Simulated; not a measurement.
Every step of a relaxation of Ti₂S (1H layer)

DFT, r2SCAN, PAW with the program's default frozen-core files, scalar-relativistic; a Γ-centred 12×12×1 k mesh, Fermi–Dirac smearing of 0.03 eV, no spin polarisation. The run relaxes the plane's vectors and the atoms.

Command: `dft run input.yaml --threads 1 --pin off --max-ram 3584MiB --backend cpu --events-out ev --progress --plain --runs-dir out` It took 110 s on 1 thread of Intel(R) Xeon(R) 6975P-C (Granite Rapids), on a shared host, peak memory 1.2 GiB.

```yaml
crystal:
  lattice:
    - [3.445, 0.0, 0.0]
    - [-1.7225, 2.983457516, 0.0]
    - [0.0, 0.0, 22.0]
  atoms:
    - { symbol: S, position: [0.0, 0.0, 0.5] }
    - { symbol: Ti, position: [0.3333333333, 0.6666666667, 0.5770909091] }
    - { symbol: Ti, position: [0.3333333333, 0.6666666667, 0.4229090909] }
  periodic: [true, true, false]
kpoints:
  mp_grid: { grid: [12, 12, 1] }
scf:
  occupations: { method: fermi_dirac, width: 0.03 }
hamiltonian:
  xc: r2scan
  pseudopotentials: { kind: paw }
output:
  forces: true
  stress: true
relax:
  f_tol: 0.01
  max_steps: 60
  cell: {}
```

The program lengthens the vector along the normal, which doesn't repeat.

Each step lists its free energy a cell above the last geometry, the cell vectors (Å), and Cartesian positions (Å) with forces (eV/Å).

The first step:

```
step 1  dF = 1148.49 meV
  cell 3.4450 0.0000 0.0000  -1.7225 2.9835 0.0000  0.0000 0.0000 30.5840
  S 0.0000 0.0000 11.0000   0.0000 0.0000 0.0000
  Ti 0.0000 1.9890 12.6960   0.0000 0.0000 -1.9076
  Ti 0.0000 1.9890 9.3040   0.0000 0.0000 1.9076
```

The PAW files were made under PBE.

Q: Where does the relaxation end, and by which steps?

A: After 7 geometries, with a shortest distance of 2.391 Å. The further steps:
```
step 2  dF = 252.05 meV
  cell 3.3540 0.0000 0.0000  -1.6770 2.9047 0.0000  0.0000 0.0000 30.5840
  S 0.0000 0.0000 11.0000   0.0000 0.0000 0.0000
  Ti 0.0000 1.9365 12.5007   0.0000 0.0000 -0.7771
  Ti 0.0000 1.9365 9.4993   0.0000 0.0000 0.7771
step 3  dF = 126.32 meV
  cell 3.2032 0.0000 0.0000  -1.6016 2.7741 0.0000  0.0000 0.0000 30.5840
  S 0.0000 0.0000 11.0000   0.0000 0.0000 0.0000
  Ti 0.0000 1.8494 12.4119   0.0000 0.0000 1.0502
  Ti 0.0000 1.8494 9.5881   0.0000 0.0000 -1.0502
step 4  dF = 15.85 meV
  cell 3.1838 0.0000 0.0000  -1.5919 2.7573 0.0000  0.0000 0.0000 30.5840
  S 0.0000 0.0000 11.0000   0.0000 0.0000 0.0000
  Ti 0.0000 1.8382 12.5228   0.0000 0.0000 0.0731
  Ti 0.0000 1.8382 9.4772   0.0000 0.0000 -0.0731
step 5  dF = 2.46 meV
  cell 3.1131 0.0000 0.0000  -1.5566 2.6961 0.0000  0.0000 0.0000 30.5840
  S 0.0000 0.0000 11.0000   0.0000 0.0000 0.0000
  Ti 0.0000 1.7974 12.5854   0.0000 0.0000 -0.1020
  Ti 0.0000 1.7974 9.4146   0.0000 0.0000 0.1020
step 6  dF = 0.18 meV
  cell 3.1347 0.0000 0.0000  -1.5674 2.7147 0.0000  0.0000 0.0000 30.5840
  S 0.0000 0.0000 11.0000   0.0000 0.0000 0.0000
  Ti 0.0000 1.8098 12.5619   0.0000 0.0000 0.0012
  Ti 0.0000 1.8098 9.4381   0.0000 0.0000 -0.0012
step 7  dF = 0.00 meV
  cell 3.1306 0.0000 0.0000  -1.5653 2.7112 0.0000  0.0000 0.0000 30.5840
  S 0.0000 0.0000 11.0000   0.0000 0.0000 0.0000
  Ti 0.0000 1.8075 12.5645   0.0000 0.0000 -0.0003
  Ti 0.0000 1.8075 9.4355   0.0000 0.0000 0.0003
step 8  dF = 3.23 meV  (same geometry on a basis chosen anew; earlier energies don't compare to the last digit)
  cell 3.1306 0.0000 0.0000  -1.5653 2.7112 0.0000  0.0000 0.0000 30.5840
  S 0.0000 0.0000 11.0000   0.0000 0.0000 0.0000
  Ti 0.0000 1.8075 12.5645   0.0000 0.0000 -0.0009
  Ti 0.0000 1.8075 9.4355   0.0000 0.0000 0.0009
```
